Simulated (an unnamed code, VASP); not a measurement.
**One calculation of Pd, two programs**

File POSCAR:

```
Pd
1.0
    1.4785467332      0.8536393545      1.9092904814
   -1.4785467332      0.8536393545      1.9092904814
    0.0000000000     -1.7072787089      1.9092904814
Pd
1
Direct
    0.0000000000      0.0000000000      0.0000000000
```

INCAR.step1

```
PREC = Accurate
ENCUT = 520
ISMEAR = 0
SIGMA = 0.1
LREAL = False
LASPH = True
NELM = 100
NBANDS = 11
GGA = PE
ALGO = Normal
EDIFF = 1E-4
LWAVE = True
LCHARG = False
```

The input INCAR.step2:

```
PREC = Accurate
ENCUT = 520
EDIFF = 1E-7
ISMEAR = 0
SIGMA = 0.1
LREAL = False
LASPH = True
NELM = 100
ALGO = Normal
ISIF = 2
LWAVE = False
LCHARG = True
METAGGA = R2SCAN
LMIXTAU = True
LELF = True
LVHAR = True
NBANDS = 11
ISTART = 1
```

File KPOINTS:

```
regular mesh
0
Gamma
  9 9 9
```

Input for the unnamed code:

```yaml
crystal:
  lattice:
    - [1.4785467332, 0.8536393545, 1.9092904814]
    - [-1.4785467332, 0.8536393545, 1.9092904814]
    - [0.0, -1.7072787089, 1.9092904814]
  atoms:
    - { symbol: Pd, position: [0.0, 0.0, 0.0] }
basis:
  ecutwfc: 500
kpoints:
  mp_grid: { grid: [9, 9, 9] }
hamiltonian:
  xc: r2scan
scf:
  occupations: { method: gaussian, width: 0.1 }
  lower_state_search: "off"
output:
  forces: true
  stress: true
  eigenvalues: true
```

Alike in both runs: task single point; functional r2SCAN; k mesh 9 × 9 × 9; occupations gaussian, width 0.1 eV; no spin polarisation.

|  | VASP | unnamed code |
| --- | --- | --- |
| version | VASP 6.6.1 | unnamed code |
| potentials or method | VASP PAW PBE potentials, release 64 (Pd) | scalar-relativistic, plane waves, PAW |
| plane-wave cutoff (eV) | 520 | 500 |
| valence electrons in the cell | 10 | 18 |

The unnamed code gave:

```
gap on the k mesh at the Fermi level (eV)       : none
pressure (GPa)                                  : 16.2
largest component of the traceless stress (GPa) : 19.11
```

Task: Estimate VASP's values.

Result: gap on the k mesh at the Fermi level (eV): none; pressure (GPa): 17.0; largest component of the traceless stress (GPa): 19.82.

A gap of «none» marks a metal or a gap that the smearing closes. The two sets of potentials don't hold the same shells in valence.

Caveats: so large a pressure means that the cell lies far from this level's equilibrium, or that cutoff or potentials fall short (VASP); the potentials were made for another functional, which shifts forces and pressure (VASP).
